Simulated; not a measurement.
## Stability test of a MoW cell

Computed with DFT PBE, scalar-relativistic, plane waves, PAW. Cutoff 420 eV; k points 12×12×12 on the computed 4-atom cell (Γ-centred); Gaussian smearing, width 0.10 eV; no spin polarisation.

The cell below (4 atoms, Fd-3m (No. 227)) is relaxed within its symmetry. It is a trial structure, and others of MoW can lie lower.

```
CELL_PARAMETERS angstrom
0.00000 3.17238 3.17238
3.17238 0.00000 3.17238
3.17238 3.17238 0.00000
ATOMIC_POSITIONS crystal
Mo 0.00000 0.00000 0.00000
Mo 0.25000 0.25000 0.25000
W 0.50000 0.50000 0.50000
W 0.75000 0.75000 0.75000
```

For the test a repeat of it with 8 atoms was strained at random by about 1.5 %, the atoms were moved at random (σ = 0.15 Å), and all was relaxed without symmetry on a coarse k mesh with 0.1 eV smearing.

For metals, differences of a few meV/atom aren't resolved. Spin–orbit coupling is left out.

(1) Does it come back?

Results:

(1) It returns to Fd-3m (No. 227), within 1 meV/atom of the start's energy. So it is a local minimum, stable against the distortions that fit this cell and this draw; softer or longer ones aren't excluded.

Cost: 3 runs of about 5.1 core-minutes in all, on Intel Xeon 6975P-C (Granite Rapids) (shared hosts).